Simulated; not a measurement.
The system is ZnP.

```xyz
2
Lattice="3.4194 0.0000 0.0000 0.0000 3.4194 0.0000 0.0000 0.0000 3.4194" Properties=species:S:1:pos:R:3 pbc="T T T"
Zn    0.0000    0.0000    0.0000
P     1.7097    1.7097    1.7097
```

The cell was built by a generator and needn't be a form met in nature.

Base run:

* Program: an electronic-structure code
* Functional: PBE
* Potentials or basis: built-in PAW
* Cutoff: 420 eV
* Density cutoff: 1680 eV
* k mesh: 8 × 8 × 8
* Occupations: fermi-dirac, width 0.05 eV
* Spin: no spin polarisation

Its results: band gap on the k mesh none (metal or under the smearing width); pressure -11.8 GPa.

Problem. The run is repeated on the same cell with these changes: functional from PBE to RPBE. What comes out?

Solution. Band gap on the k mesh none (metal or under the smearing width); pressure -10.1 GPa.

RPBE binds less tightly than PBE, so the same cell stands under more pressure.

Caveats: the potentials were made for another functional, which shifts forces and pressure (some runs); the PAW data sets come from PBE, with cores solved anew for the run's functional, which leaves a small shift of forces and pressure (some runs).

Not every run made on this cell is shown here.

Wall-clock times with 2 atoms in the input: PBE band structure, 1.2 s; RPBE band structure, 1.4 s. They ran on 2 threads of Arm Neoverse V2. Launch command: `dft run input.yaml --threads 2 --pin off --max-ram 5632MiB --backend cpu --events-out ev --progress --plain --runs-dir out`. Each time covers all that its run computed. The hosts were shared, and the program was a development build.
